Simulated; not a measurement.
Te started on an As site in zincblende BAs, 64 atoms, charge 0

All numbers below come from DFT, PBEsol, PAW, plane waves.

Command:

```sh
dft run in.yaml --threads 8 --pin off --max-ram 118750MiB --runs-dir r --events-out ev --progress --plain --backend cuda --devices 0, --max-vram 170GiB
```

The input less its lattice and atoms (starting moments on atoms near the defect: 1 μB in all):

```yaml
crystal:
  symmetry: { detect: false }
kpoints:
  mp_grid: { grid: [1, 1, 1], shift: [0.25, 0.25, 0.25] }
hamiltonian:
  xc: pbesol
magnetization:
  spin_polarized: true
scf:
  occupations: { method: fermi_dirac, width: 0.01 }
relax:
  f_tol: 0.03
  max_steps: 80
  escape_saddle: false
  adjacent_minimum: "off"
output:
  forces: true
  eigenvalues: true
  populations: true
```

Start:

```xyz
64
Lattice="9.5358 0.0000 0.0000 0.0000 9.5358 0.0000 0.0000 0.0000 9.5358" Properties=species:S:1:pos:R:3 pbc="T T T"
B     0.0105    0.0084    0.0167
B     0.0030    0.0198    4.7763
B     9.5224    4.7866    9.5152
B     0.0168    4.7834    4.7186
B     4.7214    9.5217    0.0037
B     4.7901    9.4985    4.7489
B     4.7448    4.7631    9.5297
B     4.7534    4.7682    4.7525
B     2.3542    2.3837    0.0079
B     2.4038    2.3625    4.7541
B     2.4182    7.1437    9.5191
B     2.3627    7.1544    4.7838
B     7.1719    2.3741    9.5346
B     7.1505    2.3799    4.7102
B     7.1588    7.1590    0.0042
B     7.1784    7.1860    4.7774
B     2.3689    0.0192    2.3518
B     2.3735    0.0160    7.1864
B     2.3859    4.7694    2.3403
B     2.4055    4.7606    7.1489
B     7.1302    9.5134    2.3897
B     7.1570    0.0036    7.1455
B     7.1449    4.7928    2.3876
B     7.1428    4.8194    7.1606
B     0.0203    2.3693    2.3169
B     0.0456    2.3841    7.1411
B     0.0051    7.1703    2.3795
B     9.5037    7.1553    7.1396
B     4.7865    2.3786    2.4007
B     4.7889    2.3872    7.1477
B     4.7644    7.1517    2.4052
B     4.7598    7.1457    7.1788
As    1.2214    1.1624    1.2163
As    1.1807    1.1970    5.9750
As    1.1558    5.9803    1.2010
As    1.1689    5.9603    5.9719
As    5.9462    1.1964    1.2236
As    5.9412    1.1690    5.9730
As    5.9792    5.9638    1.1954
As    3.5490    3.5943    1.1810
As    3.5797    3.6132    5.9646
As    3.5791    8.3646    1.2054
As    3.5948    8.3504    5.9045
As    8.3482    3.5631    1.1827
As    8.3633    3.5728    5.9576
As    8.2928    8.3245    1.2017
As    8.3438    8.3400    5.9463
As    3.5626    1.2101    3.5567
As    3.5920    1.1922    8.3335
As    3.5857    5.9588    3.5808
As    3.5716    5.9479    8.3613
As    8.3192    1.2294    3.5769
As    8.3657    1.2179    8.3518
As    8.3458    5.9434    3.5939
As    8.3414    5.9343    8.3915
As    1.1803    3.6012    3.5978
As    1.2113    3.5592    8.3219
As    1.1763    8.3246    3.5676
As    1.2000    8.3404    8.3145
As    5.9270    3.5959    3.5783
As    5.9916    3.5425    8.3412
As    5.9476    8.3685    3.5635
As    5.9588    8.3027    8.3683
Te    5.9871    5.9692    5.9483
```

Steps:

```tsv
step	energy less the first (eV)	largest force component (eV/Å)
start	0.000	2.398
1	-1.272	0.565
2	-1.459	0.180
3	-1.478	0.134
4	-1.479	0.095
5	-1.482	0.011
```

A structure on the way, about -1.27 eV from the start:

```
B As Te
1.0
     9.53576    0.00000    0.00000
     0.00000    9.53576    0.00000
     0.00000    0.00000    9.53576
B As Te
32 31 1
Direct
  0.00089 0.00187 0.00015
  0.00117 0.00138 0.49943
  0.99918 0.50127 0.99930
  0.00241 0.49998 0.49649
  0.49669 0.00113 0.00148
  0.49914 0.99863 0.50003
  0.49751 0.50097 0.00038
  0.49200 0.49099 0.49069
  0.24835 0.25008 0.00043
  0.24860 0.24812 0.49780
  0.24968 0.75092 0.99921
  0.24974 0.75152 0.49904
  0.75149 0.24973 0.99959
  0.75107 0.24728 0.49767
  0.75046 0.75112 0.00206
  0.75851 0.75668 0.49435
  0.24811 0.00322 0.24661
  0.24729 0.00340 0.75183
  0.24952 0.49821 0.24694
  0.25004 0.49872 0.74959
  0.74904 0.99983 0.24858
  0.74991 0.00138 0.74906
  0.74906 0.50088 0.24941
  0.75815 0.49278 0.75868
  0.99849 0.24891 0.24840
  0.00221 0.24832 0.75107
  0.00256 0.75164 0.24811
  0.00225 0.75051 0.74810
  0.49889 0.24706 0.24894
  0.50053 0.24713 0.75038
  0.49998 0.75200 0.25073
  0.49348 0.75797 0.75843
  0.12416 0.12595 0.12613
  0.12389 0.12558 0.62549
  0.12515 0.62532 0.12466
  0.12631 0.62516 0.62363
  0.62540 0.12548 0.12498
  0.62438 0.12363 0.62476
  0.62490 0.62548 0.12610
  0.37402 0.37552 0.12410
  0.37286 0.37240 0.62666
  0.37393 0.87718 0.12534
  0.37154 0.87936 0.62451
  0.87569 0.37465 0.12476
  0.87995 0.37203 0.62320
  0.87533 0.87647 0.12491
  0.87802 0.87766 0.62603
  0.37369 0.12474 0.37500
  0.37416 0.12463 0.87582
  0.37316 0.62600 0.37128
  0.37205 0.62447 0.87744
  0.87417 0.12452 0.37519
  0.87559 0.12486 0.87616
  0.87906 0.62310 0.37213
  0.87859 0.62751 0.87844
  0.12443 0.37542 0.37397
  0.12501 0.37434 0.87529
  0.12533 0.87663 0.37335
  0.12550 0.87709 0.87454
  0.62549 0.37060 0.37171
  0.62253 0.37153 0.87831
  0.62408 0.88004 0.37379
  0.62666 0.87845 0.87949
  0.62635 0.62216 0.62695
```

End:

```
B As Te
1.0
     9.53576    0.00000    0.00000
     0.00000    9.53576    0.00000
     0.00000    0.00000    9.53576
B As Te
32 31 1
Direct
  0.99957 0.99979 0.99938
  0.00081 0.00103 0.49900
  0.00082 0.49939 0.00064
  0.99986 0.49986 0.49948
  0.49918 0.00104 0.00064
  0.49964 0.00010 0.49947
  0.49966 0.49988 0.99968
  0.49152 0.49175 0.49136
  0.24994 0.25015 0.99933
  0.24907 0.24927 0.49880
  0.24892 0.75041 0.00042
  0.24950 0.75001 0.49930
  0.75018 0.24914 0.00042
  0.74979 0.24974 0.49931
  0.74986 0.75010 0.99945
  0.75957 0.75982 0.48895
  0.24994 0.99971 0.24976
  0.24896 0.00076 0.75003
  0.24909 0.49917 0.24892
  0.24950 0.49969 0.74960
  0.75020 0.00077 0.24878
  0.74988 0.99987 0.74970
  0.74979 0.49969 0.24932
  0.75961 0.48930 0.75943
  0.99951 0.25015 0.24975
  0.00057 0.24917 0.75002
  0.00056 0.75040 0.24879
  0.99963 0.75010 0.74971
  0.49896 0.24929 0.24891
  0.49947 0.24974 0.74960
  0.49945 0.75001 0.24931
  0.48912 0.75982 0.75938
  0.12528 0.12549 0.12510
  0.12556 0.12576 0.62528
  0.12556 0.62563 0.12542
  0.12526 0.62552 0.62513
  0.62542 0.12577 0.12541
  0.62529 0.12548 0.62513
  0.62529 0.62551 0.12509
  0.37477 0.37498 0.12487
  0.37257 0.37279 0.62568
  0.37472 0.87545 0.12515
  0.37197 0.87775 0.62475
  0.87523 0.37492 0.12516
  0.87753 0.37218 0.62477
  0.87518 0.87539 0.12498
  0.87750 0.87773 0.62559
  0.37476 0.12528 0.37461
  0.37472 0.12555 0.87505
  0.37261 0.62607 0.37245
  0.37194 0.62516 0.87737
  0.87523 0.12555 0.37457
  0.87518 0.12536 0.87501
  0.87751 0.62516 0.37182
  0.87750 0.62596 0.87734
  0.12505 0.37498 0.37462
  0.12534 0.37492 0.87506
  0.12533 0.87544 0.37457
  0.12514 0.87540 0.87501
  0.62584 0.37282 0.37245
  0.62494 0.37216 0.87739
  0.62493 0.87775 0.37181
  0.62575 0.87771 0.87733
  0.62672 0.62692 0.62647
```

Self-consistency was reached.

Time: 6.6 s of wall time on one NVIDIA GB200 with 8 processor threads, on a host shared with other runs; peak host memory 1.9 GiB.

(1) How much energy did the relaxation gain, and which atom moved most?

The moment started at 1 μB and ended at 1.0 μB; no other spin state is shown. The one k point has no symmetry partners, which can distort the end along one axis.

Results:

(1) 1.48 eV in 5 steps, from a start with small random displacements; atom 24 (B) moved 0.20 Å, the median atom 0.03 Å (drift of the whole cell removed).
